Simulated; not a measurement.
**SnO₂: a bulk modulus from differences**

The cell was reached from a generator's guess, though it ends in a space group that the part of the Crystallography Open Database at hand lists for this formula.

Theory: DFT PBE, scalar-relativistic, plane waves, PAW. Settings of the last relaxation (6-atom cell): 420 eV, 6×6×8 k points, Gaussian smearing of 0.02 eV, no spin polarisation.

```cif
data_structure
_symmetry_space_group_name_H-M 'P 1'
_symmetry_Int_Tables_number 1
_cell_length_a 4.8273
_cell_length_b 4.8273
_cell_length_c 3.2380
_cell_angle_alpha 90.000
_cell_angle_beta 90.000
_cell_angle_gamma 90.000
_cell_volume 75.46
loop_
_atom_site_label
_atom_site_type_symbol
_atom_site_fract_x
_atom_site_fract_y
_atom_site_fract_z
_atom_site_occupancy
Sn1 Sn 0.50000 0.50000 0.50000 1
Sn2 Sn 0.00000 0.00000 0.00000 1
O1 O 0.19347 0.19347 0.50000 1
O2 O 0.30653 0.69347 0.00000 1
O3 O 0.80653 0.80653 0.50000 1
O4 O 0.69347 0.30653 0.00000 1
```

The cell was set to several volumes, with shape and atoms relaxed at each where symmetry leaves them free. Pressure is positive in compression, and energies count from the lowest row.

```
row  V (Å³/atom)  P (GPa)  ΔE (meV/atom)  gap on mesh (eV)
  1       11.067    29.99          124.2              2.08
  2       11.444        ?              ?                 ?
  3       11.822    12.29           27.1              1.31
  4       12.199     5.58            6.3              0.98
  5       12.576     0.01            0.0              0.68
  6       12.953    -4.54            5.5              0.42
  7       13.331    -8.19           20.6              0.20
  8       13.834   -11.79           52.3              0.01
```

Task: Find B = −V·ΔP/ΔV from rows 4 and 6 and from rows 1 and 3, and from the two its slope B′ and its value B0 at zero pressure.

Result: Rows 4 and 6 give −(12.199 + 12.953)/2 × (-4.54 − (5.58))/(12.953 − 12.199) = 168.8 GPa at a mean pressure of 0.52 GPa. Rows 1 and 3 give −(11.067 + 11.822)/2 × (12.29 − (29.99))/(11.822 − 11.067) = 268.3 GPa at a mean pressure of 21.14 GPa. So B′ = (268.3 − 168.8)/(21.14 − (0.52)) = 4.83 and B0 = 168.8 − 4.83 × (0.52) = 166.3 GPa. A third-order Birch–Murnaghan fit to all the energies gives B0 = 165.1 GPa and B′ = 5.6.

Task: Estimate the pressure and energy of row 2.

Result: From row 5, V0 = 12.576 × (1 + (0.01)/166.3) = 12.577 Å³/atom. Murnaghan's form P = (B0/B′)·[(V0/V)^B′ − 1] gives (166.3/4.83) × [(12.577/11.444)^4.83 − 1] = 19.89 GPa; the computed pressure is 20.35 GPa, so the estimate is off by -0.46 GPa. The work of compression from row 3, with the mean of the two pressures, gives ΔE = 27.1 + (19.89 + 12.29)/2 × (11.822 − 11.444)/160.2 × 1000 = 65.1 meV/atom (1 eV/Å³ = 160.2 GPa); the computed value is 65.3 meV/atom. Its gap on the mesh is 1.68 eV.

Kohn–Sham gaps at this level usually fall short of measured ones. All volumes keep the k mesh of the relaxed cell. A later test with randomly moved atoms came back to the same energy, though modes that don't fit the test's cell weren't probed.

Wall times with 6 atoms in the input, where recorded: PBE cell relaxation (2 runs), 18 to 22 s each; PBE fixed-volume relaxation (7 runs), 29 to 39 s each. They ran on one thread of Arm Neoverse V1. Launch command: `dft run input.yaml --threads 1 --pin off --max-ram 2560MiB --backend cpu --events-out ev --progress --plain --runs-dir out`. The times give a sense of scale, and aren't a controlled comparison. The hosts were shared, so the times are rough. The program was a development build.
